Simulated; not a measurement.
**P, fcc: geometry optimisation**

Theory: DFT, revPBE, plane waves (420 eV) with PAW, scalar-relativistic. (PAW data from PBE, frozen cores regenerated.)

k-point mesh 14×14×14, Fermi-Dirac smearing 0.1 eV, no spin polarisation. Cell and atoms relax.

Starting structure:

```xyz
1
Lattice="0.0000 1.9671 1.9671 1.9671 0.0000 1.9671 1.9671 1.9671 0.0000" Properties=species:S:1:pos:R:3 pbc="T T T"
P     0.0000    0.0000    0.0000
```

Question: What cell does the relaxation end in?

Answer: Fm-3m with a = 3.889 Å; 14.71 Å³ per atom against 15.22 at the start (-3.4 %).

Question: How much energy does the relaxation gain?

Answer: 4.5 meV per atom.

Path of the relaxation (the plane waves are chosen anew near the end, which can shift the energy a little):

| step | E − E(final) (meV/atom) | V (Å³/atom) | P (GPa) | max force (eV/Å) |
| --- | --- | --- | --- | --- |
| 0 | 4.49 | 15.223 | -2.72 | 0.000 |
| 1 | 0.12 | 14.803 | -0.52 | 0.000 |
| 2 | -0.05 | 14.706 | 0.02 | 0.000 |
| 3 | 0.00 | 14.706 | 0.01 | 0.000 |

Time and hardware: the revPBE relaxation behind this took 0.68 s on 2 threads of AMD EPYC 9R45 (Zen 5). The host was shared, so the time is rough. The program was a development build.
